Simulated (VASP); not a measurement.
**A VASP 6.6.1 relaxation on YN**

INCAR

```
NSW = 30
SIGMA = 0.02
PREC = Accurate
LREAL = .FALSE.
LASPH = .TRUE.
LCHARG = .FALSE.
GGA = PE
NBANDS = 15
LWAVE = .FALSE.
EDIFFG = -5E-3
ENCUT = 600
IBRION = 2
ISMEAR = -1
EDIFF = 1E-7
ISIF = 3
NELM = 5
```

KPOINTS

```
KPOINTS created by Atomic Simulation Environment
0
Gamma
8 8 8
0 0 0
```

POSCAR

```
Y  N
 1.0000000000000000
     0.0000000000000000    2.6174339999999998    2.6174339999999998
     2.6174339999999998    0.0000000000000000    2.6174339999999998
     2.6174339999999998    2.6174339999999998    0.0000000000000000
 Y   N
   1   1
Cartesian
  0.0000000000000000  0.0000000000000000  0.0000000000000000
  2.6174339999999998  2.6174339999999998  2.6174339999999998
```

The recommended PBE PAW datasets give the neutral cell 16 valence electrons.

Command

```
mpirun -np 1 vasp_std
```

OSZICAR

```
N       E                     dE             d eps       ncg     rms          rms(c)
DAV:   1     0.560133675001E+02    0.56013E+02   -0.90332E+03   870   0.117E+03
DAV:   2    -0.179391949284E+02   -0.73953E+02   -0.66674E+02  1225   0.233E+02
DAV:   3    -0.215407485224E+02   -0.36016E+01   -0.35732E+01  1148   0.444E+01
DAV:   4    -0.216201811262E+02   -0.79433E-01   -0.79416E-01  1040   0.612E+00
DAV:   5    -0.216214848956E+02   -0.13038E-02   -0.13038E-02  1066   0.682E-01
   1 F= -.21621485E+02 E0= -.21621485E+02  d E =-.216215E+02
       N       E                     dE             d eps       ncg     rms          rms(c)
DAV:   1    -0.783794268434E+02   -0.56759E+02   -0.87065E+02  1627   0.162E+02    0.124E+02
DAV:   2    -0.341052643173E+02    0.44274E+02   -0.89779E+02  1003   0.178E+02    0.546E+01
DAV:   3    -0.109751467484E+02    0.23130E+02   -0.48603E+01  1012   0.362E+01    0.289E+01
...
DAV:   4    -0.182354425078E+02   -0.69130E-05   -0.54928E-05  1279   0.544E-02    0.967E-02
DAV:   5    -0.182354669281E+02   -0.24420E-04   -0.23108E-05  1390   0.296E-02
  25 F= -.18235467E+02 E0= -.18235458E+02  d E =-.108357E-03
       N       E                     dE             d eps       ncg     rms          rms(c)
DAV:   1    -0.182355004285E+02   -0.57921E-04   -0.49875E-04  1418   0.162E-01    0.476E-02
DAV:   2    -0.182354790321E+02    0.21396E-04   -0.30233E-05  1158   0.457E-02    0.223E-02
DAV:   3    -0.182354734084E+02    0.56238E-05   -0.16280E-05  1441   0.266E-02    0.211E-02
DAV:   4    -0.182354735775E+02   -0.16906E-06   -0.10612E-06  1223   0.796E-03    0.136E-02
DAV:   5    -0.182354745678E+02   -0.99034E-06   -0.41385E-07  1390   0.399E-03
  26 F= -.18235475E+02 E0= -.18235465E+02  d E =-.115997E-03
```

Standard output (part)

```
...
|     convergence or switching to a different ALGO or adjusting the           |
|     density mixing parameters otherwise.                                    |
 curvature:   0.00 expect dE= 0.000E+00 dE for cont linesearch  0.000E+00
 search vector abs. value=  0.620E+01
 bond charge predicted
|     The electronic self-consistency was not achieved in the given           |
|     number of steps (NELM). The forces and other quantities evaluated       |
|     might not be reliable so examine the results carefully. If you find     |
|     spurious results, we suggest increasing NELM, if you were close to      |
|     convergence or switching to a different ALGO or adjusting the           |
|     density mixing parameters otherwise.                                    |
 trial-energy change:    8.775619  1 .order    1.195841   -6.196329    8.588011
 bond charge predicted
|     The electronic self-consistency was not achieved in the given           |
|     number of steps (NELM). The forces and other quantities evaluated       |
|     might not be reliable so examine the results carefully. If you find     |
|     spurious results, we suggest increasing NELM, if you were close to      |
|     convergence or switching to a different ALGO or adjusting the           |
|     density mixing parameters otherwise.                                    |
 curvature:  -0.21 expect dE=-0.159E+01 dE for cont linesearch -0.159E+01
 ZBRENT: interpolating
 opt :   0.1990  next Energy=   -22.238172 (dE=-0.617E+00)
 bond charge predicted
|     The electronic self-consistency was not achieved in the given           |
|     number of steps (NELM). The forces and other quantities evaluated       |
|     might not be reliable so examine the results carefully. If you find     |
|     spurious results, we suggest increasing NELM, if you were close to      |
|     convergence or switching to a different ALGO or adjusting the           |
|     density mixing parameters otherwise.
```

It didn't converge.

```json
{"ionic step": "1", "ΔE (meV/atom)": "0.0", "volume (Å³)": "35.86", "largest force (eV/Å)": "0.000", "pressure (GPa)": "41.34", "electronic steps": "5"}
{"ionic step": "2", "ΔE (meV/atom)": "4387.8", "volume (Å³)": "65.64", "largest force (eV/Å)": "0.000", "pressure (GPa)": "-31.31", "electronic steps": "5"}
{"ionic step": "3", "ΔE (meV/atom)": "2831.2", "volume (Å³)": "46.90", "largest force (eV/Å)": "0.000", "pressure (GPa)": "-34.95", "electronic steps": "5"}
{"ionic step": "4", "ΔE (meV/atom)": "2310.9", "volume (Å³)": "40.86", "largest force (eV/Å)": "0.000", "pressure (GPa)": "-29.12", "electronic steps": "5"}
{"ionic step": "5", "ΔE (meV/atom)": "2129.6", "volume (Å³)": "38.58", "largest force (eV/Å)": "0.000", "pressure (GPa)": "-25.42", "electronic steps": "5"}
{"ionic step": "6", "ΔE (meV/atom)": "2028.6", "volume (Å³)": "37.21", "largest force (eV/Å)": "0.000", "pressure (GPa)": "-23.27", "electronic steps": "5"}
{"ionic step": "7", "ΔE (meV/atom)": "1981.7", "volume (Å³)": "36.53", "largest force (eV/Å)": "0.000", "pressure (GPa)": "-22.00", "electronic steps": "5"}
{"ionic step": "20", "ΔE (meV/atom)": "1758.2", "volume (Å³)": "27.10", "largest force (eV/Å)": "0.000", "pressure (GPa)": "9.78", "electronic steps": "5"}
{"ionic step": "21", "ΔE (meV/atom)": "1693.8", "volume (Å³)": "29.25", "largest force (eV/Å)": "0.000", "pressure (GPa)": "1.86", "electronic steps": "5"}
{"ionic step": "22", "ΔE (meV/atom)": "1693.4", "volume (Å³)": "29.68", "largest force (eV/Å)": "0.000", "pressure (GPa)": "-0.86", "electronic steps": "5"}
{"ionic step": "23", "ΔE (meV/atom)": "1693.0", "volume (Å³)": "29.54", "largest force (eV/Å)": "0.000", "pressure (GPa)": "-0.52", "electronic steps": "5"}
{"ionic step": "24", "ΔE (meV/atom)": "1693.1", "volume (Å³)": "29.40", "largest force (eV/Å)": "0.000", "pressure (GPa)": "0.34", "electronic steps": "5"}
{"ionic step": "25", "ΔE (meV/atom)": "1693.0", "volume (Å³)": "29.50", "largest force (eV/Å)": "0.000", "pressure (GPa)": "-0.06", "electronic steps": "5"}
{"ionic step": "26", "ΔE (meV/atom)": "1693.0", "volume (Å³)": "29.48", "largest force (eV/Å)": "0.000", "pressure (GPa)": "-0.05", "electronic steps": "5"}
```

Task: Find the fault in these files.

Result: Too few electronic steps. It didn't converge.

Timing: the VASP run behind this (2 atoms in its input) lasted 3.7 min of wall time on one MPI rank of Intel Xeon Platinum 8488C. The host was shared, so the time is rough.
